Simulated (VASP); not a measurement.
Input of a VASP 6.6.1 run:

Contents of INCAR:

```
SYSTEM = GeH
PREC = Accurate
ENCUT = 600
EDIFF = 1E-7
ISMEAR = 0
SIGMA = 0.05
LREAL = .False.
LASPH = .True.
NELM = 100
ALGO = Normal
ISIF = 3
LWAVE = .False.
LCHARG = .False.
GGA = MK
LUSE_VDW = .True.
AGGAC = 0.0
PARAM1 = 0.1234
PARAM2 = 0.711357
ZAB_VDW = -1.8867
IBRION = 2
NSW = 60
EDIFFG = -0.02
```

KPOINTS

```
regular mesh
0
Gamma
  9 9 6
  0 0 0
```

Contents of POSCAR:

```
GeH
1.0
    3.9700000000      0.0000000000      0.0000000000
   -1.9850000000      3.4381208530      0.0000000000
    0.0000000000      0.0000000000      5.5400000000
Ge H
2 2
Direct
    0.3333333333      0.6666666667      0.5667870036
    0.6666666667      0.3333333333      0.4332129964
    0.3333333333      0.6666666667      0.8483754513
    0.6666666667      0.3333333333      0.1516245487
```

Potentials or basis: VASP PAW PBE potentials, release 64 (Ge_d, H).

Command:

```bash
$ cat potpaw_PBE.64/Ge_d/POTCAR potpaw_PBE.64/H/POTCAR > POTCAR
$ mpirun -np 1 vasp_std > vasp.out
```

Task: Predict the relaxed cell.

Result: a = 4.055 Å, b = 4.055 Å, c = 5.051 Å, α = 90.00°, β = 90.00°, γ = 120.00°.

Task: Estimate the space group after relaxing (to 0.05 Å).

Result: P-3m1 (No. 164).

Forces on the atoms (eV/Å):
```
Ge   0.000  0.000  0.009
Ge   0.000  0.000 -0.009
H    0.000  0.000  0.014
H    0.000  0.000 -0.014
```

Caveat: the PAW data sets were made with another functional, which shifts forces and pressure a little.

Time and hardware: the rev-vdW-DF2 cell relaxation behind this (4 atoms in its input) took 33 min on one MPI rank of Intel Xeon Platinum 8488C (Sapphire Rapids). The host was shared with other jobs.
